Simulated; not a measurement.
I started on an O site in cubic perovskite BaZrO3, 40 atoms, charge 0

All numbers come from an electronic-structure code (PAW, plane waves, no spin–orbit coupling) at the single k point (¼, ¼, ¼) without its symmetry partners. The atoms were relaxed with PBEsol in a fixed cell; other functionals are single points on those atoms unless said otherwise. The valence top and gap of the host come from its small cell on a dense mesh, with the band extrema sought between the mesh points, lined up by the mean potential, PBEsol gap 3.17 eV, HSE06 gap 4.74 eV.

Cell: a = 8.362 Å, b = 8.362 Å, c = 8.362 Å, α = 90.00°, β = 90.00°, γ = 90.00°.

Nearest atoms after relaxation, from the placed atom (for vacancies from the middle of the vacant sites): Zr at 2.63 Å, Zr at 2.63 Å, Ba at 3.02 Å, O at 3.03 Å, O at 3.03 Å, Ba at 3.04 Å, O at 3.09 Å, O at 3.10 Å.

Chemical potentials μ are those of reference phases of the elements at zero temperature by the same functional (the usual solids, diamond for C, grey Sn, and the molecules H2, N2, O2, F2, Cl2, Br2 and S8).

| functional | E(defect) − E(host) − Σ nμ + q·E_VBM (eV) | monopole (eV) | alignment (eV) | formation energy at E_F = VBM (eV) | moment (μB) | wall time, shared host |
| --- | --- | --- | --- | --- | --- | --- |
| PBEsol | 9.29 | 0.00 | 0.00 | 9.29 | 1.0 | 2.4 min on NVIDIA H100 (relaxation) |

Estimate the formation energy and moment that HSE06 gives on these atoms.

10.17 eV at E_F = VBM, moment 1.0 μB.

HSE06 one-electron levels near the gap (the ten most localised at most), from the host's valence top:

```
level (eV)  spin  filling  atoms sharing it  element of the atom with most weight
      0.15    up     1.00              11.0                                     O
      0.22  down     1.00               9.2                                     O
      0.31    up     1.00              10.7                                     O
      0.55    up     1.00               9.5                                     O
      0.58  down     1.00              11.1                                     O
      0.71    up     1.00               8.4                                     I
      0.74  down     1.00               9.0                                     I
      0.93    up     1.00               6.5                                     I
      1.00  down     1.00               6.5                                     I
      3.86    up     1.00               6.3                                    Zr
```

The charge may sit partly in a band of the host, at the cell's one k point and not at the band edge; then the formation energy is too high and the charge correction doesn't apply as it stands.

All elements are taken at their own reference at once; growth conditions shift these energies, within the limits that competing phases set.

The ideal cubic host may itself distort, and that gain is in these energies.

One k point and a cell of this size can leave errors of several tenths of an eV in such numbers.
